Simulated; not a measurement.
RbBr built on the h-MgO prototype, relaxed with r2SCAN, was run under altered settings. All numbers are computed, without spin polarisation but where a row says otherwise.

```
Rb Br
1.0
     5.88999    0.00000    0.00000
    -2.94499    5.10088    0.00000
     0.00000    0.00000    6.86978
Rb Br
2 2
Cartesian
  0.0000 3.4006 1.7174
  2.9450 1.7003 5.1523
  2.9450 1.7003 1.7174
  0.0000 3.4006 5.1523
```

The base run's other keys:
```yaml
kpoints:
  mp_grid: { grid: [6, 6, 4] }
hamiltonian:
  xc: pbe
scf:
  occupations: { method: fixed }
  n_extra_bands: 5
```

It takes 6 iterations with 4019 plane waves at 420 eV and 21 k points, and leaves a mean stress of +0.30 GPa. The gap over this mesh is 4.064 eV. It ran on 4 threads of Arm Neoverse N1, with other jobs on the host.

Outcomes, with energy and stress as changes against the base:
```csv
setting,outcome,ΔF (meV/atom),Δ mean stress (GPa),gap on the mesh (eV),iterations,wall time
"kpoints.mp_grid.shift: [0, 0, 0.5]",converged,0.0,0.00,4.242,6,2 s
scf.occupations: fermi_dirac 0.5,converged,-5.3,+0.04,4.079,6,2.6 s
scf.n_extra_bands: 24,converged,0.0,0.00,4.064,6,3.6 s
scf.convergence.dr2_threshold: 1e-12,converged,0.0,0.00,4.064,9,3 s
"kpoints.mp_grid.grid: [8, 8, 1]",converged,+154,+1.23,3.988,6,1.4 s
scf.mixing.ndim: 30,converged,0.0,0.00,4.064,6,2.6 s
basis.ecutrho_ratio: 8,converged,0.0,0.00,4.064,6,2.9 s
scf.eigensolver.kind: dense,refused,–,–,–,–,0.2 s
scf.n_extra_bands: 0,converged,0.0,0.00,4.064,6,2.2 s
hamiltonian.xc: lda,converged,–,-1.45,3.770,6,2.4 s
basis.ecutwfc: 250,"converged, warned",+92,0.00,4.085,6,1.5 s
scf.occupations: cold 0.05,converged,0.0,0.00,4.064,5,2.5 s
hamiltonian.xc: scan,refused,–,–,–,–,0.03 s
```
A dash marks a value that wasn't obtained or can't be compared. Stress is positive in compression. The base took 2.5 s.

- kpoints.mp_grid.shift: [0, 0, 0.5]. The free energy moves by 0.0 meV an atom, the mean stress by 0.00 GPa and the gap on the mesh by +0.178 eV (to 4.242). The gap changes mostly because other points are sampled; a mesh that misses a band edge overestimates it.
- kpoints.mp_grid.grid: [8, 8, 1]. The free energy moves by +154 meV an atom, the mean stress by +1.23 GPa (single components by up to 4.0) and the gap on the mesh by -0.076 eV (to 3.988). The mesh is too coarse.
- scf.eigensolver.kind: dense. The input is refused before any iteration. Error: memory limit exceeded: the `scf loop` phase needs 10.70 GiB against the run's memory maximum of 3.60 GiB; largest carriers: dense eigenproblem matrices 5.08 GiB, dense eigenproblem work in flight 5.02 GiB, unmodelled-tail allowance 0.36 GiB, projector tables 0.09 GiB, projector lines and product scratch 0.04 GiB […]
- hamiltonian.xc: lda. The mean stress moves by -1.45 GPa and the gap on the mesh by -0.294 eV (to 3.770). It's another functional on the same cell, so totals aren't comparable.
- basis.ecutwfc: 250. 1859 plane waves in place of 4019. The free energy moves by +92 meV an atom, the mean stress by 0.00 GPa and the gap on the mesh by +0.021 eV (to 4.085). The basis is too small: these are errors of the cutoff. Warned: cutoff below recommended.
- hamiltonian.xc: scan. It is rejected at once. Error: YAML parse error: line 14 column 7: hamiltonian.xc: unknown variant `scan`, expected one of […]

Within 1 meV an atom, 0.1 GPa and 0.005 eV of the base stay: scf.n_extra_bands: 24; scf.convergence.dr2_threshold: 1e-12; scf.mixing.ndim: 30; basis.ecutrho_ratio: 8; scf.n_extra_bands: 0; scf.occupations: cold 0.05.

The runs are scalar-relativistic, without spin-orbit coupling.
